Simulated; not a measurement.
Equation of state of nickel, simple cubic

All numbers below come from DFT, revPBE, plane waves (420 eV) with PAW, scalar-relativistic. The PAW files were generated under PBE, with cores re-solved for the functional.

The cell is scaled uniformly from the relaxed one, with fractional coordinates and shape fixed. Energies are extrapolated to zero smearing, pressures are those at the given smearing. Magnetic state: spin not included. It is not the lowest magnetic state of this structure.

```csv
V (Å³/atom),E − E₀ (meV/atom),P (GPa)
11.343,93.2,23.19
11.859,36.5,13.55
12.375,7.4,5.93
12.890,0.1,-0.10
13.406,10.1,-4.87
13.921,33.8,-8.63
14.437,68.1,-11.58
```

Q: Fit a third-order Birch-Murnaghan equation.

A: V₀ = 12.83 Å³/atom, B₀ = 136 GPa, B₀′ = 4.8.

Run times: 7 timed runs behind this (revPBE equation of state) took 0.64 to 1.1 s of wall time each (median 0.82 s), on 2 threads of Arm Neoverse V2. The hosts were shared with other jobs. The program was a development build.
